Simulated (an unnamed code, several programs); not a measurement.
Zincblende CdO, relaxed with r2SCAN in the unnamed code (plane waves, PAW): it is cubic, F-43m (No. 216); a = 5.071 Å in the conventional setting, 16.30 Å³ an atom. Cd is surrounded by 4 O at 2.20 Å; O is surrounded by 4 Cd at 2.20 Å. The cell was then scaled with its shape and fractional coordinates held. All values are calculated for a non-magnetic cell, which may be hypothetical.

```tsv
V (Å³/atom)	E (meV/atom)
15.326	22.41
15.815	5.33
16.304	0.00
17.283	17.57
```

(1) Pass a cubic E = c₀ + c₁u + c₂u² + c₃u³, with u = V − 16.182 Å³, through these points.

(2) Where is the minimum, and what bulk modulus follows?

(3) Predict the energy and the pressure at the withheld volume, 16.793 Å³.

Results:

(1) c₀ = 0.33, c₁ = -5.295, c₂ = 21.802, c₃ = -2.5135 (meV and Å³).

(2) dE/du = 0 at u = +0.124, so V₀ = 16.31 Å³. B = V₀ d²E/dV² = 16.31 × (2c₂ + 6c₃u) = 16.31 × 41.732 = 680 meV/Å³, and 1 meV/Å³ is 0.16022 GPa: 109 GPa. A third-order Birch-Murnaghan fit to all five points gives 16.31 Å³ and 108 GPa.

(3) With u = +0.611: E ≈ 4.66 meV and P = −dE/dV ≈ -2.97 GPa. The run gives 4.57 meV and, from its stress, -2.96 GPa.

Time and hardware: 5 of the runs behind this (r2SCAN single point; inputs of 2 atoms) took 1.5 to 2.2 s of wall time each (median 1.8 s), on 2 threads of Intel Xeon Platinum 8488C (Sapphire Rapids). The hosts were shared, so the times are rough. The unnamed code was a development build.
